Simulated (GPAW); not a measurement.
# GaF (P4/mmm) in GPAW: convergence with bands over the usual count

Aim: find how far bands over the usual count must go before the results for GaF settle, at LDA. This setting moves, with any that are tied to it; all else stays.

Program: GPAW 26.7.0. These are calculated values, not measurements. Logs are shortened: lines on timing, memory, paths and dates and some standing lists are left out, and cuts for length are marked. The log counts tension as positive stress, the text compression.

## 1. The crystal as given

The structure is tetragonal, space group P4/mmm (No. 123). Conventional cell: a = 2.888 Å, b = 2.888 Å, c = 3.916 Å, α = 90.00°, β = 90.00°, γ = 90.00°. Ga (site symmetry 4/mmm) has 8 F at 2.83 Å and 4 Ga at 2.89 Å as nearest neighbours. F (site symmetry 4/mmm) is surrounded by 8 Ga at 2.83 Å and 4 F at 2.89 Å.

The cell was built by a generator and needn't be a form met in nature.

## 2. With bands over the usual count 0.72

Input file run.py:

```python
from ase import Atoms
from ase.dft.bandgap import bandgap
from ase.io import write
from ase.units import GPa
from gpaw import GPAW, PW

atoms = Atoms(['Ga', 'F'],
              cell=[[2.8876551, 0.0, 0.0],
                    [0.0, 2.8876551, 0.0],
                    [0.0, 0.0, 3.9161309]],
              scaled_positions=[[0.0, 0.0, 0.0],
                                [0.5, 0.5, 0.5]],
              pbc=True)

calc = GPAW(mode=PW(800),
            xc='LDA',
            kpts={'size': (7, 7, 5), 'gamma': True},
            occupations={'name': 'fermi-dirac', 'width': 0.05},
            nbands=9,
            convergence={'density': 1e-05, 'energy': 1e-05},
            maxiter=100,
            txt='gpaw.txt')
atoms.calc = calc
energy = atoms.get_potential_energy()
forces = atoms.get_forces()
stress = atoms.get_stress()
calc.write('gs.gpw')
write('result.traj', atoms)
print(f'Energy: {energy:.6f} eV')
print('Forces (eV/A):')
print(forces.round(4))
print('Stress (GPa):', (stress / GPa).round(3))
print('Fermi level:', round(calc.get_fermi_level(), 4), 'eV')
print(f'Gap: {bandgap(calc)[0]:.4f} eV, direct: {bandgap(calc, direct=True)[0]:.4f} eV')
```

Potentials or basis: the program's PAW data sets (release 1.2.1) made for this functional, pw.

On the command line:

```sh
$ OMP_NUM_THREADS=1 python run.py
```

gpaw.txt:

```text
__  _  _
 | _ |_)|_||  |
 |__||  | ||/\| - 26.7.0

Input parameters:
  mode=PW(ecut=800.0),
  convergence={'density': 1e-05, 'energy': 1e-05},
  kpts=MonkhorstPack(size=(7, 7, 5), gamma=True),
  maxiter=100,
  nbands=9,
  occupations=Occupations(name='fermi-dirac', width=0.05),
  xc=XC(name='LDA')

Diagonalizing LCAO Hamiltonian
Converting LCAO to pw mode
   .------.
  /|      |
 * |      |
 | | F    |
 | |      |
 | .------.
 |/      /
 Ga-----*

Atoms  # Å, Bohr magnetons
|   | symbol |        x |        y |        z |    initial magnetic moments |
|---|--------|----------|----------|----------|-----------------------------|
| 0 |     Ga | 0.000000 | 0.000000 | 0.000000 | ( 0.0000,  0.0000,  0.0000) |
| 1 |      F | 1.443828 | 1.443828 | 1.958065 | ( 0.0000,  0.0000,  0.0000) |

Unit cell  # Å
| periodic |        x |        y |        z |  lengths |    angles |
|----------|----------|----------|----------|----------|-----------|
|      yes | 2.887655 | 0.000000 | 0.000000 | 2.887655 | 90.000000 |
|      yes | 0.000000 | 2.887655 | 0.000000 | 2.887655 | 90.000000 |
|      yes | 0.000000 | 0.000000 | 3.916131 | 3.916131 | 90.000000 |

Number of symmetries: 16
Symmetry operations  # r_c * U_cc + t_c -> r_c
|    | kind |            matrix            |
|----|------|------------------------------|
|  0 |  E   |  1, 0, 0,  0, 1, 0,  0, 0, 1 |
|  1 |  σ   |  1, 0, 0,  0, 1, 0,  0, 0,-1 |
|  2 |  σ   |  1, 0, 0,  0,-1, 0,  0, 0, 1 |
|  3 |  C2  |  1, 0, 0,  0,-1, 0,  0, 0,-1 |
|  4 |  σ   |  0, 1, 0,  1, 0, 0,  0, 0, 1 |
|  5 |  C2  |  0, 1, 0,  1, 0, 0,  0, 0,-1 |
|  6 |  C4  |  0, 1, 0, -1, 0, 0,  0, 0, 1 |
|  7 |  S4  |  0, 1, 0, -1, 0, 0,  0, 0,-1 |
|  8 |  C4  |  0,-1, 0,  1, 0, 0,  0, 0, 1 |
|  9 |  S4  |  0,-1, 0,  1, 0, 0,  0, 0,-1 |
| 10 |  σ   |  0,-1, 0, -1, 0, 0,  0, 0, 1 |
| 11 |  C2  |  0,-1, 0, -1, 0, 0,  0, 0,-1 |
| 12 |  σ   | -1, 0, 0,  0, 1, 0,  0, 0, 1 |
| 13 |  C2  | -1, 0, 0,  0, 1, 0,  0, 0,-1 |
| 14 |  C2  | -1, 0, 0,  0,-1, 0,  0, 0, 1 |
| 15 |  i   | -1, 0, 0,  0,-1, 0,  0, 0,-1 |

BZ-sampling:
  Number of BZ points: 245
  Number of IBZ points: 30

  Monkhorst-Pack size: [7, 7, 5]
  Monkhorst-Pack shift: [0, 0, 0]

K-points  # in reciprocal-cell coordinates
|     |                                coordinates |     weight |
|-----|--------------------------------------------|------------|
|   0 | (  0.00000000,   0.00000000,   0.00000000) | 0.00408163 |
|   1 | (  0.00000000,   0.00000000,   0.20000000) | 0.00816327 |
|   2 | (  0.00000000,   0.00000000,   0.40000000) | 0.00816327 |
|   3 | (  0.14285714,   0.00000000,   0.00000000) | 0.01632653 |
|   4 | (  0.14285714,   0.00000000,   0.20000000) | 0.03265306 |
|   5 | (  0.14285714,   0.00000000,   0.40000000) | 0.03265306 |
|   6 | (  0.14285714,   0.14285714,   0.00000000) | 0.01632653 |
|   7 | (  0.14285714,   0.14285714,   0.20000000) | 0.03265306 |
|   8 | (  0.14285714,   0.14285714,   0.40000000) | 0.03265306 |
|   9 | (  0.28571429,   0.00000000,   0.00000000) | 0.01632653 |
| ... |                                            |            |
|  29 | (  0.42857143,   0.42857143,   0.40000000) | 0.03265306 |

Plane wave coefficients: 1692
Cutoff: 800.0 eV

Spin-components: 1 (collinear spins)
Bands:           9
Projectors:      10
Spin-degeneracy: 2
Datatype:        complex128

Parallelization:
  kpt:    1
  domain: 1
  band:   1

Density:
  Valence electrons: 10.0
  Components: 1
  Grid points: [20 20 27]
  Charge: 0.0  # |e|

Potential:
  Grid points: [20 20 27]

species:
  Ga:
    name:    Gallium
    Z:       31.0
    valence: 3
    core:    28
    charge:  0.0  # [|e|]
    compensation charges:
      type: gauss
      rc: 0.37  # [Å]
      lmax: 2
    cutoffs:
      filter: 2.06  # [Å]
      core: 4.17  # [Å]
    projectors
    | kind |    occ | energy [eV] | rcut [Å] |
    |------|--------|-------------|----------|
    |   4s |  2.000 |      -9.167 |    1.164 |
    |   4p |  1.000 |      -2.734 |    1.164 |
    |    s |        |      18.045 |    1.164 |
    |    p |        |      24.478 |    1.164 |
    |    d |        |       0.000 |    1.164 |

    Using partial waves for Ga as LCAO basis

  F:
    name:    Fluorine
    Z:       9.0
    valence: 7
    core:    2
    charge:  0.0  # [|e|]
    compensation charges:
      type: gauss
      rc: 0.20  # [Å]
      lmax: 2
    cutoffs:
      filter: 1.14  # [Å]
      core: 0.74  # [Å]
    projectors
    | kind |    occ | energy [eV] | rcut [Å] |
    |------|--------|-------------|----------|
    |   2s |  2.000 |     -29.647 |    0.635 |
    |   2p |  5.000 |     -11.293 |    0.635 |
    |    s |        |      -2.435 |    0.635 |
    |    p |        |      15.918 |    0.635 |
    |    d |        |       0.000 |    0.635 |

    Using partial waves for F as LCAO basis

Reference energy: -55507.014895  # eV

eigensolver:
  PPCG
  Converge bands: occupied
  niter=2

density mixing:
  MSR1-Mixer
  Pratt-step length: 0.05
  Maximum mixing coefficient: 0.75
  Old densities: 10
  SVD Regularization: 0.005
  Good broyden scale: 1.0
  Trust region scale: 1.0
  Backstep threshold: 4.0
  History deletion threshold: 6.0
  Fourier metric: weight=20.0, sigma=0.015

occupation numbers:
  Fermi-Dirac:
    width: 0.0500  # eV

poisson solver:
  ecut: 6400.0  # eV

xc functional:
  name: None

convergence criteria:
- Maximum integral of absolute [dens]ity change: 1e-05 electrons / valence electron
- Maximum [total energy] change in last 3 cyles: 1e-05 eV / valence electron
- Maximum integral of absolute [eigenst]ate change: 4e-08 eV^2 / valence electron
maximum number of iterations: 100

SCF iterations
|iter     | |      energy | eigst |  dens |
|---------|-|-------------|-------|-------|
|iter:   1| |   -9.189690 | -0.43 |       |
|iter:   2| |   -8.910942 | -1.73 | -0.92 |
|iter:   3| |   -8.195307 | -0.28 | -0.97 |
|iter:   4| |   -8.163834 | -1.74 | -1.40 |
|iter:   5| |   -8.152362 | -2.73 | -1.67 |
|iter:   6| |   -8.151858 | -4.00 | -2.42 |
|iter:   7| |   -8.151845 | -4.43 | -2.79 |
|iter:   8| |   -8.151834c| -5.59 | -3.35 |
|iter:   9| |   -8.151833c| -7.28 | -4.12 |
|iter:  10| |   -8.151833c| -8.14c| -5.02c|

Converged in 10 steps
Energy contributions relative to reference atoms: (reference = -55507.014895)

Energy contributions:
  Kinetic:           1.879057
  Coulomb:          -2.792057
  Zero:              0.083301
  External:          0.000000
  Xc:               -7.322127
  Entropy:          -0.000014
  Spinorbit:         0.000000
  ----------------------------
  Free energy:      -8.151841
  Extrapolated:     -8.151833

dipole moment: (-7.549958, -7.549958, -10.238973)  # |e|*Ang

Fermi level: 2.159
Eigenvalues  # (at kpt = [0.000, 0.000, 0.000])
| band index |      eig [eV] | occ [0-2] |
|------------|---------------|-----------|
|          0 |       -18.805 |     2.000 |
|          1 |        -4.464 |     2.000 |
|          2 |        -1.489 |     2.000 |
|          3 |         0.191 |     2.000 |
|          4 |         0.191 |     2.000 |
|          5 |         7.648 |     0.000 |
|          6 |        11.066 |     0.000 |
|          7 |        12.242 |     0.000 |
|          8 |        12.242 |     0.000 |

Gap: 0.826 eV
Transition (v -> c):
  (s=0, k=28, n=4, [0.43, 0.43, 0.20]) -> (s=0, k=18, n=5, [0.43, 0.00, 0.00])
Direct/indirect transitions are different
Direct gap: 1.988 eV
Transition at: (s=0, k=18, n=4, [0.43, 0.00, 0.00])

Forces  # eV/Ang
|       x |       y |       z |
|---------|---------|---------|
| 0.00000 | 0.00000 | 0.00000 |  # Ga   0
| 0.00000 | 0.00000 | 0.00000 |  # F    1

Stress tensor  # eV/Ang^3
|        x |        y |        z |
|----------|----------|----------|
| 0.036320 | 0.000000 | 0.000000 |
| 0.000000 | 0.036320 | 0.000000 |
| 0.000000 | 0.000000 | 0.138193 |

# Writing to gs.gpw (mode='')
```

stdout:

```text
Energy: -8.151833 eV
Forces (eV/A):
[[0. 0. 0.]
 [0. 0. 0.]]
Stress (GPa): [ 5.819  5.819 22.141  0.     0.     0.   ]
Fermi level: 2.1586 eV
Gap: 0.8261 eV, direct: 1.9881 eV
```

Wall time 6.8 s (1 thread of Arm Neoverse V2, shared host); peak memory 0.14 GiB.

Results:

```yaml
Free_energy: -8.1518 eV
Pressure: -11.3 GPa
Band_gap_on_the_k_mesh: 0.83 eV, indirect (least direct gap 1.99 eV)
```

## 3. With bands over the usual count 0.8

Changes to run.py since step 2:

```diff
@@ -18,3 +18,3 @@
             occupations={'name': 'fermi-dirac', 'width': 0.05},
-            nbands=9,
+            nbands=10,
             convergence={'density': 1e-05, 'energy': 1e-05},
```

Potentials or basis: the program's PAW data sets (release 1.2.1) made for this functional, pw.

On the command line:

```sh
$ OMP_NUM_THREADS=1 python run.py
```

Wall time 7.3 s (1 thread of Arm Neoverse V2, shared host); peak memory 0.15 GiB.

The run converged. Its results:

- Free energy: -8.1518 eV
- Pressure: -11.3 GPa
- Band gap on the k mesh: 0.83 eV, indirect (least direct gap 1.99 eV)

## 4. With bands over the usual count 0.9

Changes to run.py since step 3:

```diff
@@ -18,3 +18,3 @@
             occupations={'name': 'fermi-dirac', 'width': 0.05},
-            nbands=10,
+            nbands=12,
             convergence={'density': 1e-05, 'energy': 1e-05},
```

On the command line:

```sh
$ OMP_NUM_THREADS=1 python run.py
```

Wall time 8 s (1 thread of Arm Neoverse V2, shared host); peak memory 0.15 GiB.

Results (log left out):

```
Free energy            : -8.1518 eV
Pressure               : -11.3 GPa
Band gap on the k mesh : 0.83 eV, indirect (least direct gap 1.99 eV)
```

## 5. With bands over the usual count 1

Changes to run.py since step 4:

```diff
@@ -18,3 +18,3 @@
             occupations={'name': 'fermi-dirac', 'width': 0.05},
-            nbands=12,
+            nbands=13,
             convergence={'density': 1e-05, 'energy': 1e-05},
```

On the command line:

```sh
$ OMP_NUM_THREADS=1 python run.py
```

Wall time 8.7 s (1 thread of Arm Neoverse V2, shared host); peak memory 0.15 GiB.

The run converged. Its results:

| Property | Result |
| --- | --- |
| Free energy | -8.1518 eV |
| Pressure | -11.3 GPa |
| Band gap on the k mesh | 0.83 eV, indirect (least direct gap 1.99 eV) |

## 6. With bands over the usual count 1.3

Changes to run.py since step 5:

```diff
@@ -18,3 +18,3 @@
             occupations={'name': 'fermi-dirac', 'width': 0.05},
-            nbands=13,
+            nbands=16,
             convergence={'density': 1e-05, 'energy': 1e-05},
```

Potentials or basis: the program's PAW data sets (release 1.2.1) made for this functional, pw.

On the command line:

```sh
$ OMP_NUM_THREADS=1 python run.py
```

It took 11 s on 1 thread of Arm Neoverse V2, shared host; peak memory 0.15 GiB.

The run converged. Its results:

- Free energy: -8.1518 eV
- Pressure: -11.3 GPa
- Band gap on the k mesh: 0.83 eV, indirect (least direct gap 1.99 eV)

## 7. With bands over the usual count 1.7

Changes to run.py since step 6:

```diff
@@ -18,3 +18,3 @@
             occupations={'name': 'fermi-dirac', 'width': 0.05},
-            nbands=16,
+            nbands=21,
             convergence={'density': 1e-05, 'energy': 1e-05},
```

On the command line:

```sh
$ OMP_NUM_THREADS=1 python run.py
```

Wall time 14 s (1 thread of Arm Neoverse V2, shared host); peak memory 0.16 GiB.

The run converged. Its results:

- Free energy: -8.1518 eV
- Pressure: -11.3 GPa
- Band gap on the k mesh: 0.83 eV, indirect (least direct gap 1.99 eV)

## 8. With bands over the usual count 2.5

Changes to run.py since step 7:

```diff
@@ -18,3 +18,3 @@
             occupations={'name': 'fermi-dirac', 'width': 0.05},
-            nbands=21,
+            nbands=31,
             convergence={'density': 1e-05, 'energy': 1e-05},
```

On the command line:

```sh
$ OMP_NUM_THREADS=1 python run.py
```

Wall time 21 s (1 thread of Arm Neoverse V2, shared host); peak memory 0.16 GiB.

It converged, with:

```
Free energy            : -8.1518 eV
Pressure               : -11.3 GPa
Band gap on the k mesh : 0.83 eV, indirect (least direct gap 1.99 eV)
```

## 9. The series at a glance

```
bands over the usual count  energy less the tightest run, at zero smearing (meV/atom)  SCF cycles  CPU time (s)  peak memory (GiB)
                      0.72                                                       0.00          10           6.8               0.14
                       0.8                                                       0.00          10           7.3               0.15
                       0.9                                                       0.00          10             8               0.15
                         1                                                       0.00          10           8.7               0.15
                       1.3                                                       0.00          10            11               0.15
                       1.7                                                       0.00          10            14               0.16
                       2.5                                                       0.00          10            21               0.16
```

Against the tightest run, the energy stays within 1 meV/atom from 0.72 on. The tightest run that finished is the yardstick and may itself not be fully converged.

Caveats: an odd mesh through Γ misses points on the zone boundary, where band edges often lie.
